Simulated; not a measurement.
Method: DFT PBE, scalar-relativistic, plane waves, PAW. Several structures of Zr₂OF₂ were relaxed, and the powder pattern of one of them was computed from 10° to 70° in 2θ (λ = 1.5406 Å; lines under 1 % are left out).

Cu Kα1 powder pattern (kinematic, no thermal factors).
2θ (°) (relative intensity): 20.74 (2), 20.98 (91), 29.49 (55), 33.06 (100), 36.47 (22), 39.49 (52), 42.19 (16), 42.70 (30), 47.46 (15), 47.58 (11), 52.42 (12), 52.75 (21), 54.62 (3), 55.05 (43), 59.16 (2), 61.59 (9), 63.30 (26), 65.36 (10), 65.73 (10), 66.20 (4), 67.47 (21), 69.47 (8)

**Question.** Which structure gives it?
1.

```
Zr O F
1.0
     3.47545    0.00000    0.00000
    -1.73772    3.00982    0.00000
     0.00000    0.00000    7.57610
Zr O F
2 1 2
Cartesian
  0.0000 0.0000 1.3260
  0.0000 2.0065 3.8436
  0.0000 2.0065 1.7365
  1.7377 1.0033 0.1380
  0.0000 0.0000 5.1535
```

2.

```
Zr O F
1.0
     3.08837    0.00000    0.00000
    -1.54418    2.67461    0.00000
     0.00000    0.00000    9.27822
Zr O F
2 1 2
Direct
  0.33333 0.66667 0.16170
  0.66667 0.33333 0.83830
  0.00000 0.00000 0.00000
  0.00000 0.00000 0.68798
  0.00000 0.00000 0.31202
```

3.

```
Zr O F
1.0
     3.95058    0.00000    0.00000
     0.00000    3.32805    0.00000
    -1.16926    0.00000    5.46881
Zr O F
2 1 2
Direct
  0.78659 0.00000 0.17633
  0.10639 0.50000 0.80117
  0.25779 0.00000 0.04832
  0.17048 0.00000 0.54449
  0.68615 0.50000 0.43874
```

4.

```
Zr O F
1.0
     6.05303    0.00000    0.00000
     0.00000    6.05303    0.00000
     0.00000    0.00000    4.23142
Zr O F
4 2 4
Direct
  0.68431 0.18431 0.00000
  0.31569 0.81569 0.00000
  0.81569 0.68431 0.00000
  0.18431 0.31569 0.00000
  0.00000 0.00000 0.00000
  0.50000 0.50000 0.00000
  0.31405 0.81405 0.50000
  0.68595 0.18595 0.50000
  0.18595 0.31405 0.50000
  0.81405 0.68595 0.50000
```

**Answer.** 4. Its strongest line, at 2θ = 33.06°, has d = λ/(2 sin θ) = 2.707 Å and is the (2 1 0) reflection of the conventional P4/mbm cell with a = 6.053 Å, c = 4.231 Å. The others have their strongest lines at 32.0° (1); 34.9° (2); 31.4° (3).

The cells needn't be stable.
